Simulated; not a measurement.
# Equation of state of chromium, fcc

All numbers below come from DFT, PBEsol, plane waves (420 eV) with PAW, scalar-relativistic. (PAW data from PBE, frozen cores regenerated.)

The cell is scaled uniformly from the relaxed one, with fractional coordinates and shape fixed. Energies are extrapolated to zero smearing, pressures are those at the given smearing. Magnetic state: spin not included.

| V (Å³/atom) | E − E₀ (meV/atom) | P (GPa) |
| --- | --- | --- |
| 10.099 | 159.8 | 42.50 |
| 10.558 | 64.8 | 25.35 |
| 11.017 | 14.2 | 11.36 |
| 11.476 | 0.0 | -0.05 |
| 11.935 | 15.3 | -9.36 |
| 12.394 | 54.7 | -16.93 |
| 12.853 | 113.7 | -23.08 |

**Question.** Fit a third-order Birch-Murnaghan equation.

**Answer.** V₀ = 11.45 Å³/atom, B₀ = 259 GPa, B₀′ = 4.1.

Cost: 7 timed runs behind this (PBEsol equation of state) took 2.2 to 3.3 s of wall time each (median 2.4 s), on 2 threads (processor not recorded). The program was a development build.
